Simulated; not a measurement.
## Convergence notes, G0W0 on SiGe (ordering on diamond)

An ordered 4-atom cell of SiGe on the diamond lattice (R-3m), relaxed with r2SCAN; one-shot G0W0 without spin-orbit coupling. Note: simulated data, non-magnetic, for a generated structure that need not be the stable one.

Space group R-3m:H (No. 166). a = 3.925 Å, b = 3.925 Å, c = 19.232 Å, α = 90.00°, β = 90.00°, γ = 120.00°
```json
{"atom": "Si", "site": "6c", "symmetry": "3m", "x": "0.3333", "y": "0.6667", "z": "0.8528"}
{"atom": "Ge", "site": "6c", "symmetry": "3m", "x": "0.0000", "y": "0.0000", "z": "0.6890"}
```

Gaps are read over the mesh points alone. G0W0 values are finite-basis, finite-mesh values.
```csv
start,potentials,frequency model,mesh,empty bands,screening cutoff (eV),Kohn-Sham gap (eV),G0W0 gap (eV)
PBE,PAW,contour deformation,4×4×4,194,100,0.50,0.92
PBE,PAW,contour deformation,4×4×4,469,180,0.50,1.01
PBE,PAW,contour deformation,4×4×4,910,260,0.50,1.04
HSE06,PAW,contour deformation,4×4×4,469,180,1.14,1.26
r2SCAN,PAW,contour deformation,4×4×4,469,180,0.77,1.11
PBE0,PAW,contour deformation,4×4×4,469,180,1.80,1.42
PBE,PAW,Godby-Needs pole,4×4×4,469,180,0.50,0.94
PBE,PAW,contour deformation,6×6×6,138,80,0.51,0.87
PBE,norm-conserving,contour deformation,4×4×4,469,180,0.50,1.01
```

The quasiparticle gap on this mesh is 1.04 eV (Γ to F), against 0.50 eV from PBE: +0.54 eV. Renormalisation factors Z lie between 0.72 and 0.77.

Raising bands and cutoff together moves the gap by +0.09 eV (100 to 180 eV), then +0.03 eV (180 to 260 eV); the last step is small, which bounds nothing strictly. Starting from HSE06 (1.14 eV against PBE's 0.50 eV) gives 1.26 eV, +0.25 eV from G0W0@PBE at the same screening cutoff. Starting from r2SCAN (0.77 eV against PBE's 0.50 eV) gives 1.11 eV, +0.10 eV from G0W0@PBE at the same screening cutoff. Starting from PBE0 (1.80 eV against PBE's 0.50 eV) gives 1.42 eV, +0.41 eV from G0W0@PBE at the same screening cutoff. The Godby-Needs plasmon pole differs from contour deformation by -0.07 eV. Norm-conserving potentials (wave cutoff 1061 eV against 420 eV) shift the quasiparticle gap by 0.00 eV and the PBE gap by 0.00 eV. On these meshes the dielectric constant comes out too large, which adds an error that these runs don't bound. r2SCAN runs take a wave cutoff of 500 eV.

The program warns that the k mesh is coarse for exact exchange in some of these runs, so their gaps aren't converged.

Run times: 9 timed runs behind this (inputs of 4 atoms) took 40 s to 3.2 min of wall time each (median 72 s), on one NVIDIA H100 GPU, with 2 threads of AMD EPYC 7R13 (Zen 3). The hosts were shared with other jobs. The program was a development build.
